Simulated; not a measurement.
Theory: DFT PBE, scalar-relativistic, plane waves, PAW. All cells share a 420 eV cutoff and Γ-centred k meshes spaced at most about 0.3 Å⁻¹ (about 0.25 or finer for metals, 2π included). Spin is collinear in cells that carry moments; the others ran without spin or lost their moments.

These are static total energies at zero pressure.

Question: Order these relaxed structures of MnB3C3 by energy, lowest first, with the energy over the lowest of them.
1.
(parallel moments up to 1.6 μB)
```xyz
7
Lattice="4.7021 0.0000 0.0000 -2.3511 4.0722 0.0000 0.0000 0.0000 3.0377" Properties=species:S:1:pos:R:3 pbc="T T T"
Mn    0.0000    0.0000    0.0000
B     1.6119    0.0000    1.5188
B    -0.8060    1.3960    1.5188
B     1.5451    2.6762    1.5188
C     0.7578    1.3125    1.5188
C    -1.5933    2.7597    1.5188
C     3.1866    0.0000    1.5188
```

2.
(parallel moments up to 2.7 μB)
```xyz
7
Lattice="2.7168 0.0000 0.0000 -1.3584 2.3528 0.0000 0.0000 0.0000 11.7731" Properties=species:S:1:pos:R:3 pbc="T T T"
Mn    0.0000    0.0000    0.0000
B     1.3584    0.7843    5.8865
B     0.0000    1.5685   10.0318
B     0.0000    1.5685    1.7413
C     0.0000    1.5685    5.8865
C     1.3584    0.7843   10.0899
C     1.3584    0.7843    1.6832
```

3.
(no moments)
```xyz
14
Lattice="4.7040 0.0000 0.0000 -2.3520 4.0738 0.0000 0.0000 0.0000 5.9397" Properties=species:S:1:pos:R:3 pbc="T T T"
Mn    0.0000    0.0000    2.9699
Mn    0.0000    0.0000    0.0000
B     3.0924    0.0000    4.4548
B    -1.5462    2.6781    4.4548
B     0.8058    1.3957    4.4548
B     1.5462    2.6781    1.4849
B     1.6116    0.0000    1.4849
B    -0.8058    1.3957    1.4849
C     1.5898    2.7536    4.4548
C     1.5244    0.0000    4.4548
C    -0.7622    1.3202    4.4548
C    -1.5898    2.7536    1.4849
C     0.7622    1.3202    1.4849
C     3.1795    0.0000    1.4849
```

Answer: 1 (0 meV/atom), 3 (34 meV/atom), 2 (198 meV/atom). Forms: cell 1 P-62m; cell 3 P6_3/mcm; cell 2 P-6m2. All come from invented guesses. The lowest form computed is the arrangement of cell 3 with parallel moments up to 1.6 μB (P6_3/mcm), 48 meV/atom below it.

No dispersion correction is applied, so the spacing and binding between layers, chains or molecules are poorly described (P-6m2), and this can change margins and order among such cells. The magnetic state reached may not be the lowest. Cells relaxed within their symmetry can be saddle points. Some structure types and database cells were kept out of the candidates from the start, so a known form may be missing.
